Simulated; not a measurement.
**Notes on NbPbF₆**

```
F Nb Pb
1.0
     5.25614   -0.00197   -0.00764
    -2.62977    4.53580   -0.01812
    -2.63592    1.48846    5.01712
F Nb Pb
6 1 1
Direct
  0.24227 0.08429 0.79068
  0.91366 0.36551 0.78661
  0.62932 0.76784 0.77930
  0.74881 0.91830 0.20779
  0.09728 0.62858 0.21231
  0.35774 0.24866 0.19793
  0.48659 0.50379 0.48446
  0.99736 0.01690 0.99839
```

Method: PBE, with U_eff = 3.35 eV on Nb d (all-electron-ortho-atomic projectors), spin-orbit coupling; PAW, plane waves to 420 eV, 4×4×4 (shifted by 0, 0.5, 0.5 steps) mesh, methfessel-paxton occupations (width 0.0172 eV), atoms fixed.

Magnetic state (reached from a saved solution, and it need not be the lowest): Nb7 along (0.95, -0.30, -0.02).

Task: What does the stress say?

Result: The pressure is 24.2 GPa (compression positive), so with the atoms held at these fractions the cell would first expand; the forces are large, so a full relaxation may end otherwise. The principal stresses 20.3, 23.9, 28.5 GPa differ, so its shape would change too.

Task: Which atom feels the largest force, and which way?

Result: The largest is on F2: 7.47 eV/Å, components (-3.33, 4.85, -4.61). It makes 177° with the line to a nearest neighbour, Pb8 at 1.84 Å, pointing away from it.

Task: What is the band gap?

Result: The gap on the k mesh is 1.18 eV; the mesh may miss the band edges, so the true gap of this level can be smaller.

Task: Give the spin moments.

Result: Nb7 2.65 μB of spin moment in Bader basins; net size 2.99 μB a cell.

Task: What is the character of the valence top and the conduction bottom?

Result: Within 0.7 eV of the edges, the states project mainly on Nb d (85 %) and F p (12 %) below the gap and on Pb s (34 %), Nb s (29 %) and F p (20 %) above it.

Origin: a cell with some sites substituted, so it need not be a known compound. Caveats: an odd or shifted mesh can miss the band edges, so this level's true gap may be smaller; atoms or cell far from equilibrium; the SCF threshold is loose for a stress.

The run behind this (8 atoms in its input) took 2.1 min (wall time) on 4 threads (processor not recorded). The program was a development build.
